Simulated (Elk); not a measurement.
# W (fcc type) with the speed of light scaled

```
CELL_PARAMETERS angstrom
0.00000 2.00582 2.00582
2.00582 0.00000 2.00582
2.00582 2.00582 0.00000
ATOMIC_POSITIONS crystal
W 0.00000 0.00000 0.00000
```

The cell is a prototype at a set volume, not relaxed; it needn't be the stable phase.

Computed with Elk 11.2.3 (with local patches); functional PBE, with spin–orbit coupling. Settings: a Γ-centred 16×16×16 k mesh, Fermi–Dirac smearing of 0.082 eV, R·Kmax = 7.5, lmax = 8, sphere radii W 2.48 bohr, no spin polarisation. Methods: all-electron APW+lo with Dirac cores.

Elk adds spin–orbit coupling in a second variation, which leaves splittings of heavy p states low (gaps of thallium halides came out 0.2 eV above those of Dirac's equation). Elk's basis wasn't converged run by run.

The speed of light is multiplied by the factor in the first column at a fixed cell: 100 is the non-relativistic limit, and factors under 1 make relativity stronger than in nature. Core levels are depths below the Fermi level (valence top where gapped); d and s states are counted within 12 eV under the Fermi level. The bcc partner has the same volume and radius and a 17×17×17 mesh; energies are extrapolated to zero smearing.

```tsv
c/c0	N(EF), interpolated DOS (states/eV/atom)	W 4s (eV)	W 4p splitting (eV)	centre of filled d (eV)	filled s in the sphere (e)	E(fcc) − E(bcc) (meV/atom)	sphere electrons − Z, W
0.8	0.62	634.9	123.70	-2.55	0.51	386.4	-2.055
0.85	0.72	610.1	104.05	-2.49	0.48	408.9	-2.049
1	0.94	563.4	67.80	-2.40	0.42	?	-2.023
100	1.01	472.2	0.01	-2.25	0.30	427.8	-1.920
```

**Question.** Give the missing entry: row "1", column "E(fcc) − E(bcc) (meV/atom)".

**Answer.** 453.2.

**Question.** How does the W 4p splitting scale with c?

**Answer.** From c/c0 = 0.8 to 1 it falls from 123.70 to 67.80 eV, a power of c^-2.69. First-order theory gives c^−2; the excess comes from higher orders in (Z/c)², which pull the p1/2 state in.

Run times: 8 timed runs behind this took 1.8 to 2.3 min of wall time each (median 2.1 min), on one thread of Arm Neoverse V1. Launch command: `OMP_NUM_THREADS=1 elk`. The hosts were shared with other jobs, which can slow a run.
